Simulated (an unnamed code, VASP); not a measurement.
SiC4 in VASP and in the unnamed code

The input INCAR:

```
ALGO = Normal
EDIFF = 1E-6
EDIFFG = -0.04
ENCUT = 600
GGA = PE
IBRION = 2
ISIF = 3
ISMEAR = 0
LASPH = T
LCHARG = F
LREAL = F
LWAVE = F
NELM = 60
NSW = 90
PREC = Accurate
SIGMA = 0.1
```

File KPOINTS:

```
k-points
0
Gamma
  6 6 4
```

Contents of POSCAR:

```
SiC4
1.0
    4.2855224300      0.0000000000      0.0000000000
   -2.1427612100      3.7113712900      0.0000000000
    0.0000000000      0.0000000000      4.8636660100
Si C
1 4
Direct
    0.0000000000      0.0000000000      0.0000000000
    0.3333333300      0.6666666700      0.7997713400
    0.3333333300      0.6666666700      0.2002286600
    0.6666666700      0.3333333300      0.2002286600
    0.6666666700      0.3333333300      0.7997713400
```

Input for the unnamed code:

```yaml
crystal:
  lattice:
    - [4.28552243, 0.0, 0.0]
    - [-2.14276121, 3.71137129, 0.0]
    - [0.0, 0.0, 4.86366601]
  atoms:
    - { symbol: Si, position: [0.0, 0.0, 0.0] }
    - { symbol: C, position: [0.33333333, 0.66666667, 0.79977134] }
    - { symbol: C, position: [0.33333333, 0.66666667, 0.20022866] }
    - { symbol: C, position: [0.66666667, 0.33333333, 0.20022866] }
    - { symbol: C, position: [0.66666667, 0.33333333, 0.79977134] }
basis:
  ecutwfc: 420
kpoints:
  mp_grid: { grid: [6, 6, 4] }
hamiltonian:
  xc: pbe
scf:
  occupations: { method: gaussian, width: 0.1 }
  lower_state_search: "off"
output:
  forces: true
  stress: true
  eigenvalues: true
relax:
  adjacent_minimum: "off"
  f_tol: 0.04
  max_steps: 70
  cell: { stress_tol: 0.4 }
```

Alike in both runs: task relaxation of cell and atoms; functional PBE; k mesh 6 × 6 × 4; occupations gaussian, width 0.1 eV; no spin polarisation.

```csv
,VASP,unnamed code
version,VASP 6.6.1,unnamed code
potentials or method,"VASP PAW PBE potentials, release 64 (Si, C)","scalar-relativistic, plane waves, PAW"
plane-wave cutoff (eV),600,420
valence electrons in the cell,20,20
```

The unnamed code gave:

* gap on the k mesh at the Fermi level, each at its own relaxed structure (eV): none
* relaxed volume (Å³/atom): 11.23
* relaxed cell length with the largest relative difference (Å): 5.431
* energy change over the relaxation (meV/atom): -1165

**Question.** Which values does VASP return?

**Answer.** gap on the k mesh at the Fermi level, each at its own relaxed structure (eV): none; relaxed volume (Å³/atom): 8.93; relaxed cell length with the largest relative difference (Å): 4.289; energy change over the relaxation (meV/atom): -1142.

A gap of «none» marks a metal or a gap that the smearing closes. One of these differences is far larger than is usual between the two programs; its cause wasn't traced.

Caveats: the volume moved by over 15 % (VASP); this functional lacks dispersion, which binds the layers, so the pressure and a relaxed spacing across them are unreliable.

Run times:

- unnamed code: 32 s of wall time on 1 thread of an Arm Neoverse V1, started by `dft run input.yaml --threads 1 --pin off --max-ram 2560MiB --backend cpu --events-out ev --progress --plain --runs-dir out`.

Each run was timed once on a shared host, so it is rough. The unnamed code's time covers its whole relaxation, of 15 steps. The unnamed code was a development build.
